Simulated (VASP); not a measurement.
# Sc (an interface model) in VASP: notebook, part 2 of 2

VASP 6.6.1. The steps go on from the part before.

### 3 Single point, PBE

Input file INCAR:

```
PREC = Accurate
ENCUT = 520
EDIFF = 1E-6
ISMEAR = 1
SIGMA = 0.1
LREAL = F
LASPH = T
NELM = 60
ALGO = Normal
ISIF = 2
LWAVE = F
LCHARG = T
GGA = PE
LVHAR = T
NBANDS = 54
KPAR = 2
```

Input file KPOINTS:

```
Automatic mesh
0
Gamma
  16 16 4
```

Input file POSCAR:

```
Sc                                      
1.0
    3.3185146300      0.0000000000      0.0000000000
   -1.6592573100      2.8739180000      0.0000000000
    0.0000000000      0.0000000000     20.6620666200
  Sc            
     8
Direct
     1.0000000000000000    0.0000000000000000    0.0009793940494576
     0.3333330000000032    0.6666669999999968    0.1250000000000000
     1.0000000000000000    0.0000000000000000    0.2490206059505424
     0.3333330000000032    0.6666669999999968    0.3750000000000000
     0.6666669999999968    0.3333330000000032    0.5009793940494576
     0.3333330000000032    0.6666669999999968    0.6250000000000000
     0.6666669999999968    0.3333330000000032    0.7490206059505424
     0.3333330000000032    0.6666669999999968    0.8750000000000000
```

Potentials or basis: VASP PAW PBE potentials, release 64 (Sc_sv).

Launch:

```console
$ cat potpaw_PBE.64/Sc_sv/POTCAR > POTCAR
$ mpirun -np 2 vasp_std > vasp.out
```

OUTCAR:

```text
PREC = Accurate
   ENCUT = 520
   EDIFF = 1E-6
   ISMEAR = 1
   LREAL = F
   LASPH = T
   NELM = 60
   ISIF = 2
   GGA = PE

 ion  position               nearest neighbor table
   1  0.000  0.000  0.001-   2 3.20   2 3.20   2 3.20   8 3.23   8 3.23   8 3.23
   2  0.333  0.667  0.125-   1 3.20   3 3.20   1 3.20   3 3.20   1 3.20   3 3.20
   3  0.000  0.000  0.249-   2 3.20   2 3.20   2 3.20   4 3.23   4 3.23   4 3.23
   4  0.333  0.667  0.375-   3 3.23   5 3.23   5 3.23   3 3.23   3 3.23   5 3.23
   5  0.667  0.333  0.501-   6 3.20   6 3.20   6 3.20   4 3.23   4 3.23   4 3.23
   6  0.333  0.667  0.625-   5 3.20   7 3.20   5 3.20   7 3.20   5 3.20   7 3.20
   7  0.667  0.333  0.749-   6 3.20   6 3.20   6 3.20   8 3.23   8 3.23   8 3.23
   8  0.333  0.667  0.875-   1 3.23   7 3.23   7 3.23   1 3.23   1 3.23   7 3.23

  LATTYP: Found a hexagonal cell.
 ALAT       =     3.3185146300
 C/A-ratio  =     6.2262996924

  Lattice vectors:

 A1 = (   3.3185146300,   0.0000000000,   0.0000000000)
 A2 = (  -1.6592573100,   2.8739180000,   0.0000000000)
 A3 = (   0.0000000000,   0.0000000000,  20.6620666200)

Analysis of symmetry for initial positions (statically):
=====================================================================
 Subroutine PRICEL returns:
 Original cell was already a primitive cell.

 Routine SETGRP: Setting up the symmetry group for a
 hexagonal supercell.

 Subroutine GETGRP returns: Found 24 space group operations
 (whereof  6 operations were pure point group operations)
 out of a pool of 24 trial point group operations.

The static configuration has the point symmetry C_3v.
 The point group associated with its full space group is D_6h.

Analysis of symmetry for dynamics (positions and initial velocities):
=====================================================================
 Subroutine PRICEL returns:
 Original cell was already a primitive cell.

 Routine SETGRP: Setting up the symmetry group for a
 hexagonal supercell.

[... 143 lines left out ...]
   LHFCALC =     F    Hartree Fock is set to
   AEXX    =    0.0000 exact exchange contribution
   IVDW    =     0    specifies the selected vdW correction
   LEPSILON=     F    determine dielectric tensor
   LRPA    =     F    only Hartree local field effects (RPA)
 non-spin polarized calculation
 Methfessel and Paxton  Order N= 1 SIGMA  =   0.10
  energy-cutoff  :      520.00
  volume of cell :      197.06
 maximum number of plane-waves:      5344
 NGX is ok and might be reduce to    28
   NGX = 13   NGY = 13   NGZ = 77

 number of electron      87.9999995 magnetization

 Free energy of the ion-electron system (eV)
  ---------------------------------------------------
  ext. energy  EPLUGINS =         0.00000000
  ---------------------------------------------------
  free energy    TOTEN  =       -49.89383755 eV

  energy without entropy =      -49.89218587  energy(sigma->0) =      -49.89328699

 E-fermi :   3.6969     XC(G=0):  -9.8788

 val. band max:        3.6960952635   @ k =   0.4375   0.1250   0.2500
 cond. band min:       3.6981864663   @ k =   0.4375   0.0000   0.0000
 fundamental gap:      0.0020912028
 Fermi energy:         3.6968741773

 k-point     1 :       0.0000    0.0000    0.0000
  band No.  band energies     occupation
      1     -45.7486      2.00000
      2     -45.7474      2.00000
      3     -45.7041      2.00000
      4     -45.6934      2.00000
      5     -45.6933      2.00000
      6     -45.6829      2.00000
[... 1357 lines left out ...]
     53       4.7677     -0.00000
     54       4.8391     -0.00000

 [... further k-points ...]

------------------------ aborting loop because EDIFF is reached ----------------------------------------

  FORCE on cell =-STRESS in cart. coord.  units (eV):
  Direction    XX          YY          ZZ          XY          YZ          ZX
  --------------------------------------------------------------------------------------
  -------------------------------------------------------------------------------------
  Total       -0.2801304     -0.2801304      0.5709875     -0.0000000     -0.0000000      0.0000000
  in kB       -2.2776077     -2.2776077      4.6424294     -0.0000000     -0.0000000      0.0000000
  external PRESSURE =       0.0290713 kB  Pullay stress =       0.0000000 kB

 VOLUME and BASIS-vectors are now :
 -----------------------------------------------------------------------------
  energy-cutoff  :      520.00
  volume of cell :      197.06
      direct lattice vectors                 reciprocal lattice vectors
     3.318514630  0.000000000  0.000000000     0.301339639  0.173978519  0.000000000
    -1.659257310  2.873918000  0.000000000     0.000000000  0.347957040  0.000000000
     0.000000000  0.000000000 20.662066620     0.000000000  0.000000000  0.048397869

 POSITION                                       TOTAL-FORCE (eV/Angst)
 -----------------------------------------------------------------------------------
      0.00000      0.00000      0.02024        -0.000000      0.000000      0.000671
     -0.00000      1.91595      2.58276        -0.000000      0.000000     -0.000000
      0.00000      0.00000      5.14528        -0.000000      0.000000     -0.000671
     -0.00000      1.91595      7.74827         0.000000      0.000000     -0.000000
      1.65926      0.95797     10.35127         0.000000     -0.000000      0.000671
     -0.00000      1.91595     12.91379         0.000000     -0.000000     -0.000000
      1.65926      0.95797     15.47631         0.000000     -0.000000     -0.000671
     -0.00000      1.91595     18.07931        -0.000000     -0.000000     -0.000000
 -----------------------------------------------------------------------------------
    total drift:                                0.003702     -0.002137      0.000000

  FREE ENERGIE OF THE ION-ELECTRON SYSTEM (eV)
  ---------------------------------------------------
  free  energy   TOTEN  =       -49.8938375544 eV

  energy  without entropy=      -49.8921858687  energy(sigma->0) =      -49.89328699
```

OSZICAR:

```text
N       E                     dE             d eps       ncg     rms          rms(c)
DAV:   1     0.196614388009E+04    0.19661E+04   -0.37895E+04  9768   0.173E+03
DAV:   2     0.105320449936E+03   -0.18608E+04   -0.18423E+04 13696   0.823E+02
DAV:   3    -0.461033742270E+02   -0.15142E+03   -0.14632E+03 15894   0.321E+02
DAV:   4    -0.549948799967E+02   -0.88915E+01   -0.84114E+01 16336   0.612E+01
DAV:   5    -0.554784810911E+02   -0.48360E+00   -0.46742E+00 16112   0.137E+01    0.152E+01
DAV:   6    -0.508712154090E+02    0.46073E+01   -0.15266E+01 12374   0.267E+01    0.546E+00
DAV:   7    -0.526698081704E+02   -0.17986E+01   -0.30003E+01 15160   0.202E+01    0.818E+00
DAV:   8    -0.499819142006E+02    0.26879E+01   -0.11180E+01 14952   0.138E+01    0.249E+00
DAV:   9    -0.499245487311E+02    0.57365E-01   -0.15600E+00 14776   0.607E+00    0.126E+00
DAV:  10    -0.499000561169E+02    0.24493E-01   -0.11413E-01 14648   0.189E+00    0.594E-01
DAV:  11    -0.498942343722E+02    0.58217E-02   -0.21683E-02 16200   0.986E-01    0.192E-01
DAV:  12    -0.498939655400E+02    0.26883E-03   -0.37133E-03 14112   0.634E-01    0.894E-02
DAV:  13    -0.498938937307E+02    0.71809E-04   -0.26446E-03 14808   0.303E-01    0.455E-02
DAV:  14    -0.498938698933E+02    0.23837E-04   -0.19617E-04 13528   0.107E-01    0.333E-02
DAV:  15    -0.498938388259E+02    0.31067E-04   -0.13280E-04 12864   0.702E-02    0.802E-03
DAV:  16    -0.498938373791E+02    0.14469E-05   -0.14627E-05 12912   0.256E-02    0.223E-03
DAV:  17    -0.498938375544E+02   -0.17538E-06   -0.84190E-07  7456   0.886E-03
   1 F= -.49893838E+02 E0= -.49893287E+02  d E =-.165169E-02
```

It took 8.8 min on 2 MPI ranks of AMD EPYC 9R45 (Zen 5), shared host; peak memory 0.75 GiB.

Results:

```yaml
Free_energy: -49.8938 eV
Pressure: 0.0 GPa
Band_gap_on_the_k_mesh: none (metal or under the smearing width)
```
